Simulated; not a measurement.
The calculation used DFT PBE, scalar-relativistic, plane waves, PAW. Settings: cutoff 420 eV, Γ-centred meshes spaced at most about 0.3 Å⁻¹, and about 0.25 Å⁻¹ or finer for metals (2π included), Gaussian smearing. No spin polarisation.

Temperature and zero-point effects are left out.

Two relaxed structures of TaSi₅:

A.

```
CELL_PARAMETERS angstrom
2.91371 0.00000 0.00000
-1.45685 2.52335 0.00000
0.00000 0.00000 12.53177
ATOMIC_POSITIONS crystal
Ta 0.00000 0.00000 0.00000
Si 0.66667 0.33333 0.83049
Si 0.00000 0.00000 0.66862
Si 0.66667 0.33333 0.50000
Si 0.00000 0.00000 0.33138
Si 0.66667 0.33333 0.16951
```

B.

```
CELL_PARAMETERS angstrom
4.49867 0.00000 0.00000
-2.24934 3.89596 0.00000
0.00000 0.00000 5.06258
ATOMIC_POSITIONS crystal
Ta 0.00000 0.00000 0.00000
Si 0.33333 0.66667 0.75214
Si 0.33333 0.66667 0.24786
Si 0.66667 0.33333 0.24786
Si 0.66667 0.33333 0.75214
Si 0.00000 0.00000 0.50000
```

Question: Which is lower in energy, and by how much?

Answer: B is lower, by 147 meV/atom. A has Ta and Si ordered on hcp sites, space group P-6m2 (No. 187), 15.4 Å³/atom and no gap on its mesh; B has space group P6/mmm (No. 191), 14.8 Å³/atom and no gap. Counting Si atoms around Ta (those within 1.25 times the shortest such distance or 1.15 times the sum of covalent radii, 1.27 where that leaves under three; a plus sign parts nearer from farther groups), A has Ta 6 and B has Ta 2+12. B holds Si–Si bonds in all directions (shortest 2.51 Å); in A the shortest Si–Si distance is 2.64 Å, near bonding range too. The denser one is the lower, and pressure would at first widen the difference. Even the lower one lies +0.20 eV/atom against the reference forms of the elements (uncorrected), so neither is stable at this level. Both come from invented guesses. Shaken at random and relaxed again, B falls into a cell with space group Cm (No. 8), 92 meV/atom lower and the lowest form computed, so it is a saddle point or a shallow minimum.

These runs have no spin–orbit coupling, which can matter for Ta. Cells without such a test can be saddle points. Some structure types and database cells were kept out of the candidates from the start, so a known form may be missing.
